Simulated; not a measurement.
Method: DFT PBE, scalar-relativistic, plane waves, PAW. Settings: cutoff 420 eV, Γ-centred meshes spaced at most about 0.3 Å⁻¹, and about 0.25 Å⁻¹ or finer for metals (2π included), Gaussian smearing. No spin polarisation in the final relaxations.

Temperature and zero-point effects are left out.

Two relaxed structures of Zn3SnO:

A.

```
CELL_PARAMETERS angstrom
2.75052 -2.89406 0.00000
2.75052 2.89406 0.00000
0.00000 0.00000 8.19120
ATOMIC_POSITIONS crystal
Zn 0.00000 0.00000 0.78529
Zn 0.00000 0.00000 0.21471
Zn 0.00000 0.00000 0.50000
Sn 0.50000 0.50000 0.50000
O 0.00000 0.00000 0.00000
```

B.

```
CELL_PARAMETERS angstrom
4.34455 0.00000 0.00000
0.00000 4.34455 0.00000
0.00000 0.00000 4.34455
ATOMIC_POSITIONS crystal
Zn 0.00000 0.50000 0.50000
Zn 0.50000 0.00000 0.50000
Zn 0.50000 0.50000 0.00000
Sn 0.00000 0.00000 0.00000
O 0.50000 0.50000 0.50000
```

Question: Which is lower in energy, and by how much?

Answer: B is lower, by 73 meV/atom. A has space group Cmmm (No. 65), 26.1 Å³/atom and no gap on its mesh; B has the antiperovskite type, space group Pm-3m (No. 221), 16.4 Å³/atom and no gap. Counting Sn or Zn atoms around O (for each partner element, those within 1.25 times its shortest distance or 1.15 times the sum of covalent radii, where it is the nearest in units of that sum or under 1.3), A has O 2 and B has O 6. The denser one is the lower, and pressure would at first widen the difference. Both come from invented guesses.

Cells relaxed within their symmetry can be saddle points.

The antiperovskite is favoured mainly, it seems, because it serves both kinds of bonding at once. Oxygen sits in a full Zn octahedron, and Sn is surrounded by a close-packed shell of Zn. In A, oxygen only bridges two Zn atoms in a linear Zn–O–Zn unit. These pillars separate flat Zn–Sn sheets and leave large voids. The two Zn–O contacts are shorter and individually stronger than those in B, which probably recovers part of the lost coordination energy and keeps the gap at 73 meV/atom despite the very different densities.

Formal charges would balance with Zn(II), oxide and Sn(−IV), as in the alkaline-earth antiperovskites. However, Zn and Sn are too similar in electronegativity for such a transfer to be realistic. The absence of a gap in B fits delocalised Zn–Sn bonding better than a salt-like stannide, though it doesn't prove it. The ordering says nothing about whether either structure would survive decomposition into ZnO and the metals, a likely outcome given the strength of Zn–O bonding in wurtzite ZnO.

Cost: of two of the runs behind this (PBE cell relaxation; inputs of 5 atoms), the shorter needed 77 s of wall time and the longer 4.4 min, on one thread of AMD EPYC (Zen 3). Launch command: `dft run input.yaml --threads 1 --pin off --max-ram 2560MiB --backend cpu --events-out ev --progress --plain --runs-dir out`. The hosts were shared with other jobs. The program was a development build.
